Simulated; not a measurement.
Method: DFT PBE, scalar-relativistic, plane waves, PAW. All cells share a 420 eV cutoff and Γ-centred k meshes spaced at most about 0.3 Å⁻¹ (about 0.25 or finer for metals, 2π included). No spin polarisation.

Temperature and zero-point effects are left out.

Two relaxed structures of Pd2W2Se:

A.

```yaml
crystal:
  lattice:
    - [-1.39286, 1.39286, 10.57278]
    - [1.39286, -1.39286, 10.57278]
    - [1.39286, 1.39286, -10.57278]
  atoms:
    - { symbol: Pd, position: [0.39237, 0.39237, 0.00000] }
    - { symbol: Pd, position: [0.60763, 0.60763, 0.00000] }
    - { symbol: W, position: [0.80208, 0.80208, 0.00000] }
    - { symbol: W, position: [0.19792, 0.19792, 0.00000] }
    - { symbol: Se, position: [0.00000, 0.00000, 0.00000] }
```

B.

```yaml
crystal:
  lattice:
    - [5.30703, 0.00000, 0.00000]
    - [0.00000, 5.30703, 0.00000]
    - [0.00000, 0.00000, 5.84688]
  atoms:
    - { symbol: Pd, position: [0.26399, 0.12497, 0.65191] }
    - { symbol: Pd, position: [0.12497, 0.73601, 0.34809] }
    - { symbol: Pd, position: [0.87503, 0.26399, 0.34809] }
    - { symbol: Pd, position: [0.73601, 0.87503, 0.65191] }
    - { symbol: W, position: [0.74793, 0.37695, 0.86258] }
    - { symbol: W, position: [0.25207, 0.62305, 0.86258] }
    - { symbol: W, position: [0.62305, 0.74793, 0.13742] }
    - { symbol: W, position: [0.37695, 0.25207, 0.13742] }
    - { symbol: Se, position: [0.00000, 0.00000, 0.00000] }
    - { symbol: Se, position: [0.50000, 0.50000, 0.50000] }
```

Problem. Which form is favoured at zero pressure, and by what margin per atom?

Solution. A is lower, by 281 meV/atom. A has space group I4/mmm (No. 139), 16.4 Å³/atom and no gap on its mesh; B has space group P-4 (No. 81), 16.5 Å³/atom and no gap. Even the lower one lies +0.07 eV/atom against the reference forms of the elements (uncorrected), so neither is stable at this level. In A, Pd is surrounded by 4 W at 2.74 Å, 4 Pd at 2.79 Å and 4 Se at 3.01 Å; around W lie 4 Pd at 2.74 Å, 4 W at 2.79 Å and 4 W at 2.95 Å; Se has 4 Se at 2.79 Å and 8 Pd at 3.01 Å. In B, Pd has 2 Se at 2.51–2.56 Å, 3 Pd at 2.82–2.83 Å, 6 W at 2.92–3.29 Å and 1 Pd at 3.10 Å; around W lie 2 Se at 2.54–2.58 Å, 2 W at 2.63 Å, 6 Pd at 2.92–3.29 Å and 2 W at 2.94–2.98 Å; around Se on its first site lie 4 W at 2.54 Å and 4 Pd at 2.56 Å; 1 more site not described. Both come from invented guesses.

Spin–orbit coupling, which can matter for W, is left out. Cells relaxed within their symmetry can be saddle points.
